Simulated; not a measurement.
```yaml
crystal:
  lattice:
    - [3.5955065916, 0.0, 0.0]
    - [0.0, 3.5955065916, 0.0]
    - [0.0, 0.0, 3.661137216]
  atoms:
    - { symbol: Dy, position: [0.0, 0.0, 0.0] }
    - { symbol: Zn, position: [0.5, 0.5, 0.5] }
basis:
  ecutwfc: 420
  ecutrho_ratio: 4
kpoints:
  mp_grid: { grid: [10, 10, 8] }
hamiltonian:
  xc: pbe
scf:
  occupations: { method: gaussian, width: 0.05 }
output:
  forces: true
  stress: true
  eigenvalues: true
```

Question: What does this input ask for?

Answer: It asks for a single-point calculation of DyZn with PBE (scalar-relativistic), a cutoff of 420 eV (density cutoff 4 times that), a Γ-centred 10×10×8 mesh and Gaussian smearing of 0.05 eV, without spin polarisation. Forces, stress and eigenvalues are wanted.

Question: How large is the problem?

Answer: 32 valence electrons, 933 plane waves at Γ, 16 symmetry operations and 105 irreducible k-points; it took 17 SCF iterations in all.

Launched as:
```sh
dft run input.yaml --threads 2 --pin off --max-ram 2662MiB --backend cpu --events-out ev --progress --plain --runs-dir out
```

Question: About how long does the run take on 2 threads of Arm Neoverse V1, with other jobs on the host, and how much memory does it need?

Answer: About 15 s, with a peak of 0.43 GiB.

The start was a prototype's sites filled with these elements; the Crystallography Open Database holds the compound in this structure.

This is a comparison run: without spin polarisation an open f shell isn't in its ground state, so the input isn't a model for production.
